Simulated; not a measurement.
# BaO3 polymorphs, one row open

The calculation used DFT PBE, scalar-relativistic, plane waves, PAW. Settings: cutoff 420 eV, Γ-centred meshes spaced at most about 0.3 Å⁻¹, and about 0.25 Å⁻¹ or finer for metals (2π included), Gaussian smearing. Spin is collinear.

These are static total energies at zero pressure. Rows are sorted by volume; energies count from the lowest form computed. Coordination counts O atoms around Ba (those within 1.25 times the shortest such distance or 1.15 times the sum of covalent radii; a plus sign parts nearer from farther groups).

| row | form | source | atoms | coordination | V (Å³/atom) | gap on mesh (eV) | moments | ΔE (meV/atom) |
| --- | --- | --- | --- | --- | --- | --- | --- | --- |
| 1 | BiF3 (D0_3) type, Fm-3m | invented | 4 | Ba 8+6 | 15.6 | 0 | parallel, 1.3 μB | ? |
| 2 | Pm-3m | invented | 4 | Ba 12 | 16.0 | 0 | parallel, 1.3 μB | 563 |
| 3 | P-6m2 | invented | 4 | Ba 8 | 18.6 | 0 | parallel, 1.3 μB | 774 |
| 4 | P4/mmm | invented | 4 | Ba 2+8 | 21.6 | 0 | parallel, 0.4 μB | 5 |
| 5 | Cmmm | invented | 4 | Ba 2+4 | 22.0 | 0 | parallel, 0.4 μB | 0 |

The cell of row 1:

```xyz
4
Lattice="0.0000 3.1506 3.1506 3.1506 0.0000 3.1506 3.1506 3.1506 0.0000" Properties=species:S:1:pos:R:3 pbc="T T T"
Ba    3.1506    3.1506    3.1506
O     1.5753    1.5753    1.5753
O     4.7259    4.7259    4.7259
O     0.0000    0.0000    0.0000
```

Problem. How far above the lowest form does the open row lie?

Solution. 0.50 eV/atom, which puts it above row 4 and below row 2. Counting O atoms around Ba, row 1 has Ba 8+6 and the lowest form (row 5) has Ba 2+4. The lowest form (row 5) holds O–O pairs (shortest 1.32 Å, as in superoxide); in row 1 the shortest O–O distance is 2.73 Å.

An observed structure of this formula, if there is one, may be missing.

The magnetic state reached may not be the lowest. Cells relaxed within their symmetry can be saddle points. Some types were kept out of the candidates beforehand, so the set may lack a known form.
